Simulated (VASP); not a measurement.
# HfO₂: free-energy difference between two settings

HfO₂, P4_2/nmc (no. 137), 6 atoms in the cell. PBE, thermodynamic integration between two settings; PAW potentials Hf, O (PBE set).

Temperature (K): 750; Time per coupling point (ps): 1; Difference taken: PBE less RPBE.

## Input

01/INCAR.step1:
```
PREC = Normal
ENCUT = 450
EDIFF = 1e-05
LREAL = .FALSE.
ALGO = Fast
NELMIN = 4
NELM = 100
ISYM = 0
ISMEAR = 0
SIGMA = 0.05
LWAVE = .FALSE.
LCHARG = .FALSE.
IBRION = 0
ISIF = 2
TEBEG = 750
POTIM = 3.0
RANDOM_SEED = 669013 0 0
MDALGO = 2
SMASS = 0
VCAIMAGES = 0.211325
NCORE_IN_IMAGE1 = 2
NSW = 333
GGA = PE
```

01/INCAR.step2:
```
PREC = Normal
ENCUT = 450
EDIFF = 1e-05
LREAL = .FALSE.
ALGO = Fast
NELMIN = 4
NELM = 100
ISYM = 0
ISMEAR = 0
SIGMA = 0.05
LWAVE = .FALSE.
LCHARG = .FALSE.
IBRION = 0
ISIF = 2
TEBEG = 750
POTIM = 3.0
RANDOM_SEED = 669013 0 0
MDALGO = 2
SMASS = 0
VCAIMAGES = 0.788675
NCORE_IN_IMAGE1 = 2
NSW = 333
GGA = PE
```

02/INCAR.step1:
```
PREC = Normal
ENCUT = 450
EDIFF = 1e-05
LREAL = .FALSE.
ALGO = Fast
NELMIN = 4
NELM = 100
ISYM = 0
ISMEAR = 0
SIGMA = 0.05
LWAVE = .FALSE.
LCHARG = .FALSE.
IBRION = 0
ISIF = 2
TEBEG = 750
POTIM = 3.0
RANDOM_SEED = 669013 0 0
MDALGO = 2
SMASS = 0
VCAIMAGES = 0.211325
NCORE_IN_IMAGE1 = 2
NSW = 333
GGA = RP
```

02/INCAR.step2:
```
PREC = Normal
ENCUT = 450
EDIFF = 1e-05
LREAL = .FALSE.
ALGO = Fast
NELMIN = 4
NELM = 100
ISYM = 0
ISMEAR = 0
SIGMA = 0.05
LWAVE = .FALSE.
LCHARG = .FALSE.
IBRION = 0
ISIF = 2
TEBEG = 750
POTIM = 3.0
RANDOM_SEED = 669013 0 0
MDALGO = 2
SMASS = 0
VCAIMAGES = 0.788675
NCORE_IN_IMAGE1 = 2
NSW = 333
GGA = RP
```

INCAR.step1:
```
SYSTEM = HfO2
  PREC = Normal
  ENCUT = 450
  EDIFF = 1E-5
  LREAL = .False.
  ALGO = Fast
  NELMIN = 4
  NELM = 100
  ISYM = 0
  ISMEAR = 0
  SIGMA = 0.05
  LWAVE = .False.
  LCHARG = .False.
  IBRION = 0
  ISIF = 2
  TEBEG = 750
  POTIM = 3.0
  RANDOM_SEED = 669013 0 0
  MDALGO = 2
  SMASS = 0
  VCAIMAGES = 0.211325
  NCORE_IN_IMAGE1 = 2
  NSW = 333
```

INCAR.step2, as INCAR.step1 but for:
```
- VCAIMAGES = 0.211325
+ VCAIMAGES = 0.788675
```

01/KPOINTS:
```
k-points
0
Gamma
  3 3 3
```

02/KPOINTS:
```
k-points
0
Gamma
  3 3 3
```

KPOINTS:
```
k-points
0
Gamma
  3 3 3
```

01/POSCAR:
```
HfO2
1.0
    3.5580193300      0.0000000000      0.0000000000
    0.0000000000      3.5580193300      0.0000000000
    0.0000000000      0.0000000000      5.1718612100
Hf O
2 4
Direct
    0.0000000000      0.0000000000      0.0000000000
    0.5000000000      0.5000000000      0.5000000000
    0.0000000000      0.5000000000      0.1972078800
    0.5000000000      0.0000000000      0.3027921200
    0.5000000000      0.0000000000      0.8027921200
    0.0000000000      0.5000000000      0.6972078800
```

02/POSCAR:
```
HfO2
1.0
    3.5580193300      0.0000000000      0.0000000000
    0.0000000000      3.5580193300      0.0000000000
    0.0000000000      0.0000000000      5.1718612100
Hf O
2 4
Direct
    0.0000000000      0.0000000000      0.0000000000
    0.5000000000      0.5000000000      0.5000000000
    0.0000000000      0.5000000000      0.1972078800
    0.5000000000      0.0000000000      0.3027921200
    0.5000000000      0.0000000000      0.8027921200
    0.0000000000      0.5000000000      0.6972078800
```

Commands (each step's output is kept before the next begins):
```
cat potpaw_PBE.64/Hf/POTCAR potpaw_PBE.64/O/POTCAR > POTCAR
cp 01/INCAR.step1 01/INCAR
cp 02/INCAR.step1 02/INCAR
cp INCAR.step1 INCAR
mpirun -np 4 vasp_std > vasp.out
cp 01/INCAR.step2 01/INCAR
cp 02/INCAR.step2 02/INCAR
cp INCAR.step2 INCAR
mpirun -np 4 vasp_std > vasp.out
```

## Result

- Free-energy difference (meV/atom): -458.4
- Standard error (meV/atom): 0.1
- Energy difference of the perfect cell (meV/atom): -457.7
- Thermal part (meV/atom): -0.7

Integrand over the coupling parameter:

| Lambda | Weight | Integrand (meV/atom) | Standard error |
|---|---|---|---|
| 0.2113 | 0.5000 | -458.46 | 0.16 |
| 0.7887 | 0.5000 | -458.36 | 0.15 |

Limits: the two settings differ by a nearly constant energy here, so this case hardly tests the sampling.

VASP 6.6.1 took 755 s on 4 cores (Intel Xeon 6975P-C (Granite Rapids)), a shared host.
